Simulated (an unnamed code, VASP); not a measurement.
# One calculation of Y, two programs

File POSCAR:

```
Y
1.0
   -1.8860180000      1.8860180000      1.8860180000
    1.8860180000     -1.8860180000      1.8860180000
    1.8860180000      1.8860180000     -1.8860180000
Y
1
Direct
    0.0000000000      0.0000000000      0.0000000000
```

Contents of INCAR.step1:

```
  ALGO = Normal
  EDIFF = 1E-4
  ENCUT = 600
  GGA = PE
  ISMEAR = -1
  LASPH = True
  LCHARG = False
  LREAL = False
  LWAVE = True
  NELM = 80
  PREC = Accurate
  SIGMA = 0.1
```

INCAR.step2

```
  ALGO = Normal
  EDIFF = 1E-6
  EDIFFG = -0.01
  ENCUT = 600
  IBRION = 2
  ISIF = 3
  ISMEAR = -1
  ISTART = 1
  LASPH = True
  LCHARG = False
  LMIXTAU = True
  LREAL = False
  LWAVE = False
  METAGGA = R2SCAN
  NELM = 80
  NSW = 60
  PREC = Accurate
  SIGMA = 0.1
```

File KPOINTS:

```
k-points
0
Gamma
  7 7 7
```

Input for the unnamed code:

```yaml
crystal:
  lattice:
    - [-1.886018, 1.886018, 1.886018]
    - [1.886018, -1.886018, 1.886018]
    - [1.886018, 1.886018, -1.886018]
  atoms:
    - { symbol: "Y", position: [0.0, 0.0, 0.0] }
  symmetry: { tolerance: 0.0003 }
kpoints:
  mp_grid: { grid: [7, 7, 7], shift: [0, 0, 0] }
magnetization:
  spin_polarized: false
scf:
  occupations: { method: fermi_dirac }
hamiltonian:
  pseudopotentials: { kind: paw }
  xc: r2scan
basis:
  ecutwfc: 500
output:
  forces: true
  stress: true
  eigenvalues: true
relax:
  max_steps: 40
  cell: {}
```

The cell was built by a generator and needn't be a form met in nature.

Alike in both runs: task relaxation of cell and atoms; functional r2SCAN; k mesh 7 × 7 × 7; no spin polarisation.

```csv
,VASP,unnamed code
version,VASP 6.6.1,unnamed code
potentials or method,"VASP PAW PBE potentials, release 64 (Y_sv)",PAW plane waves
plane-wave cutoff (eV),600,500
occupations,"fermi-dirac, width 0.1 eV",fermi-dirac
valence electrons in the cell,11,11
```

VASP gave:

* gap on the k mesh at the Fermi level, each at its own relaxed structure (eV): none
* relaxed volume (Å³/atom): 33.68
* relaxed cell length with the largest relative difference (Å): 3.524
* energy change over the relaxation (meV/atom): -228

Question: Estimate the unnamed code's values.

Answer: gap on the k mesh at the Fermi level, each at its own relaxed structure (eV): none; relaxed volume (Å³/atom): 33.65; relaxed cell length with the largest relative difference (Å): 3.523; energy change over the relaxation (meV/atom): -223.

A gap of «none» marks a metal or a gap that the smearing closes.

Caveats: the volume moved by over 15 %; the PAW data sets were made with another functional, which shifts forces and pressure a little (VASP).

How long it took:

|  | unnamed code | VASP |
| --- | --- | --- |
| wall time | 7.7 s | not given |
| run on | 1 thread | 1 core |
| processor | Arm Neoverse V2 | Intel Xeon Platinum 8488C (Sapphire Rapids) |
| launch command | `dft run input.yaml --threads 1 --pin off --max-ram 2560MiB --backend cpu --events-out ev --progress --plain --runs-dir out` | `mpirun -np 1 vasp_std > vasp.out` |

Each time is that of a single run on a host shared with other jobs, which can slow it. The unnamed code's time covers its whole relaxation, of 7 steps. The unnamed code was a development build. These times show the scale of the cost.
